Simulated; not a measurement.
# Ionic part of the dielectric constant of TlBr, mode by mode

Level of theory: DFT PBE, scalar-relativistic, plane waves, PAW. Plane waves to 420 eV; Γ-centred k mesh 8×8×8; fixed occupations. No spin polarisation. Phonons by linear response, acoustic sum rule imposed.

It takes space group Fm-3m (No. 225, cubic). The conventional cell has a = 6.776 Å, b = 6.776 Å, c = 6.776 Å, α = 90.00°, β = 90.00°, γ = 90.00°. Around Tl (site symmetry m-3m) lie 6 Br at 3.39 Å. Around Br (site symmetry m-3m) lie 6 Tl at 3.39 Å.

The cell is the ideal cubic rocksalt prototype; this isn't the usual structure of the compound. Spin–orbit coupling is left out, which matters for heavy elements.

The primitive cell has V = 77.77 Å³ and ε∞,yy = 4.619. Each polar mode adds Δε = (4.92064×10⁷/V)·S/ν² along y, with S its oscillator strength in e²/amu, ν in cm⁻¹ and V in Å³.

**Question.** From these modes, find each Δε and ε0,yy.
| ν (cm⁻¹) | S_yy (e²/amu) |
| --- | --- |
| 45.3 | 0.06009 |

**Answer.**
```
ν (cm⁻¹)     Δε
    45.3  18.53
```

The sum is 18.527, so ε0,yy = 23.15; the run's tensor has 23.14.

**Question.** Where do the longitudinal modes lie for a wave vector along y?

**Answer.** At 101 cm⁻¹. The Lyddane–Sachs–Teller product Π(ν_LO/ν_TO)² = 5.01 matches ε0/ε∞ = 5.01.

Cost: 1 run of about 2 core-minutes, on Arm Neoverse N1 (shared hosts).